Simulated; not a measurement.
# SnAu: a short molecular-dynamics run

What does SnAu do over 20 steps of 1 fs at constant energy, with velocities drawn for 100 K? The cell is a distorted structure of 4 atoms, taken as it stands, without a relaxation.

All numbers below are computed with an electronic-structure code (DFT PBE, plane waves, PAW, scalar-relativistic, no spin polarisation).

**1. The system as given**

The cell holds 4 atoms (Au2Sn2): a = 4.450 Å, b = 4.310 Å, c = 5.586 Å, α = 93.25°, β = 90.22°, γ = 118.24°.

Structure file:

```
Au Sn
1.0
     4.44829    0.10801   -0.00651
    -2.13061    3.74405   -0.12276
    -0.00832   -0.18591    5.58244
Au Sn
2 2
Direct
  0.09205 0.04755 0.96816
  0.98725 0.99071 0.49999
  0.34395 0.65900 0.31012
  0.65391 0.32393 0.70976
```

**2. The run**

input.yaml

```yaml
crystal:
  lattice:
    - [4.448288, 0.108006, -0.006513]
    - [-2.130608, 3.744051, -0.122762]
    - [-0.00832, -0.185906, 5.582443]
  atoms:
    - { symbol: Au, position: [0.092055, 0.047547, 0.968158] }
    - { symbol: Au, position: [0.987255, 0.990712, 0.499985] }
    - { symbol: Sn, position: [0.343945, 0.658997, 0.310117] }
    - { symbol: Sn, position: [0.653911, 0.323926, 0.709761] }
kpoints:
  mp_grid: { grid: [4, 4, 3] }
magnetization:
  spin_polarized: false
scf:
  occupations: { method: gaussian, width: 0.1 }
hamiltonian:
  pseudopotentials: { kind: paw }
  xc: pbe
basis:
  ecutwfc: 420
md:
  timestep: 1.0
  n_steps: 20
  ensemble: nve
  temperature: 100.0
  initial_velocities: maxwell_boltzmann
  seed: 765919
```

Launch:

```bash
$ dft run input.yaml --threads 2 --pin off --max-ram 2560MiB --backend cpu --events-out ev --progress --plain --runs-dir out
```

**Question.** What will these runs give? Wanted: temperature, first and last step; temperature, second half; potential energy, second half; largest change of the total energy; mean square displacement, second half.

The runs gave:

```
                             quantity                          value
                               length               20 steps of 1 fs
     temperature, first and last step                  100 and 496 K
             temperature, second half  mean 366 K, from 247 to 496 K
        potential energy, second half    -26 meV/atom from the start
   largest change of the total energy                  0.01 meV/atom
mean square displacement, second half          Sn 0.001, Au 0.001 Å²
```

In words: The temperature starts at 100 K and averages 366 K in the second half, where it still rises, from 247 to 496 K; the start was no minimum (force components up to 1.9 eV/Å), and the potential energy that it sheds (26 meV/atom) turns into motion. The total energy strays from its start by at most 0.01 meV/atom, under 0.1 % of the mean kinetic energy, so a step of 1 fs is short enough over this time. The farthest move is 0.04 Å, against a mean nearest distance of 2.7 Å at the start: no atom has changed site so far. Averages from a run of 20 fs with 4 atoms are rough.

Cost: the run behind this (4 atoms in its input) needed 49 s of wall time on 2 threads (processor not recorded). The program was a development build.
